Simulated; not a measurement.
All numbers below come from DFT PBE, scalar-relativistic, plane waves, PAW. All cells share a 420 eV cutoff and Γ-centred k meshes spaced about 0.3 Å⁻¹ or finer (0.25 for metals, 2π included). No spin polarisation.

All energies are static (0 K, no zero-point motion).

Two forms of As4Se were relaxed alike.

A.

```yaml
crystal:
  lattice:
    - [1.91521, 1.10575, 17.16561]
    - [-1.91521, 1.10575, 17.16561]
    - [0.00000, -2.21149, 17.16561]
  atoms:
    - { symbol: As, position: [0.75189, 0.75189, 0.75189] }
    - { symbol: As, position: [0.44438, 0.44438, 0.44438] }
    - { symbol: As, position: [0.24811, 0.24811, 0.24811] }
    - { symbol: As, position: [0.55563, 0.55563, 0.55563] }
    - { symbol: As, position: [0.15396, 0.15396, 0.15396] }
    - { symbol: As, position: [0.84604, 0.84604, 0.84604] }
    - { symbol: As, position: [0.34751, 0.34751, 0.34751] }
    - { symbol: As, position: [0.65249, 0.65249, 0.65249] }
    - { symbol: Se, position: [0.04579, 0.04579, 0.04579] }
    - { symbol: Se, position: [0.95421, 0.95421, 0.95421] }
```

B.

```yaml
crystal:
  lattice:
    - [3.75443, 0.00000, 0.00000]
    - [-1.87721, 3.25143, 0.00000]
    - [0.00000, 0.00000, 8.92290]
  atoms:
    - { symbol: As, position: [0.33333, 0.66667, 0.79145] }
    - { symbol: As, position: [0.33333, 0.66667, 0.36729] }
    - { symbol: As, position: [0.66667, 0.33333, 0.20855] }
    - { symbol: As, position: [0.66667, 0.33333, 0.63271] }
    - { symbol: Se, position: [0.00000, 0.00000, 0.00000] }
```

Task: Which is lower in energy, and by how much?

Result: A is lower, by 42 meV/atom. A has space group R-3m (No. 166), 21.8 Å³/atom and no gap on its mesh; B has space group P-3m1 (No. 164), 21.8 Å³/atom and no gap. Counting As atoms around Se (those within 1.25 times the shortest such distance or 1.15 times the sum of covalent radii; a plus sign parts nearer from farther groups; the shortest distance is added where it is long for a bond), A has Se 3+3 and B has Se 6 from 2.9 Å. A and B both hold As–As nets. Even the lower one lies +0.08 eV/atom against the reference forms of the elements (uncorrected), so neither is stable at this level. In A, As on its first site has 3 As at 2.58 Å and 3 Se at 3.00 Å; As on its second site has 3 As at 2.58 Å and 3 As at 3.13 Å; Se is surrounded by 3 As at 2.75 Å and 3 As at 3.00 Å; 2 more sites not described. In B, around As on its first site lie 3 As at 2.59 Å and 3 Se at 2.86 Å; around As on its second site lie 3 As at 2.59 Å; Se is surrounded by 6 As at 2.86 Å. Both come from trial cells of a structure search.

No dispersion correction is applied, so the spacing and binding between layers, chains or molecules are poorly described (R-3m, P-3m1), and this can change margins and order among such cells. Cells relaxed within their symmetry can be saddle points.

Timing: of two of the runs behind this (PBE cell relaxation; inputs of 5 to 10 atoms), the shorter needed 74 s of wall time and the longer 7 min, on 1 to 4 threads of Intel Xeon 6975P-C (Granite Rapids). Launch command of the longer: `dft run input.yaml --threads 4 --pin off --max-ram 10240MiB --backend cpu --events-out ev --progress --plain --runs-dir out`. The hosts were shared with other jobs. The program was a development build.
